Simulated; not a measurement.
Stackings of close-packed layers of BN (tetrahedral net, letters for double layers), each relaxed to a stress under 0.05 GPa; h and k mark layers whose two neighbours have the same or different letters; energies count from the stacking AB (P6_3mc).

Computed with DFT PBE, scalar-relativistic, plane waves, PAW.

Cutoff 420 eV, Gaussian smearing of 0.02 eV, energies at zero smearing, symmetry of each start kept, no spin polarisation.

**Question.** Order these by excess energy, lowest first.
A. ABCABCB (hkkkkhk)
B. ABACACAC (khkhhhhh)
C. ABCBAB (hkhkhh)
D. ABCBABACB (hkhkhhkkk)
E. ABCACBABCB (hkkhkkhkhk)
F. ABC (kkk)

**Answer.** F (-17.2 meV/atom), A (-13.2 meV/atom), E (-11.6 meV/atom), D (-10.5 meV/atom), C (-6.7 meV/atom), B (-5.0 meV/atom).

```
                  start atoms k mesh excess energy (meV/atom) spacing of like layers (Å) a (Å) gap on the mesh (eV)
              ABC (kkk)      6  12×12×4                     -17.2                       2.093  2.563                  4.46
        ABCBAB (hkhkhh)     12  12×12×2                      -6.7                       2.106  2.557                  5.58
      ABCABCB (hkkkkhk)     14  12×12×2                     -13.2                       2.098  2.560                  4.84
    ABACACAC (khkhhhhh)     16  12×12×2                      -5.0                       2.107  2.557                  5.64
  ABCBABACB (hkhkhhkkk)     18  12×12×2                     -10.5                       2.101  2.559                  5.01
ABCACBABCB (hkkhkkhkhk)     20  12×12×2                     -11.6                       2.100  2.559                  5.21
```

The rule behind the order, tried on ABCBABACB (hkhkhhkkk): A straight line of excess energy against the share of h layers through the other rows gives -10.3 meV/atom at 44 % h.

Cost: 6 runs of about 22 core-minutes in all, on Arm Neoverse N1 (shared hosts).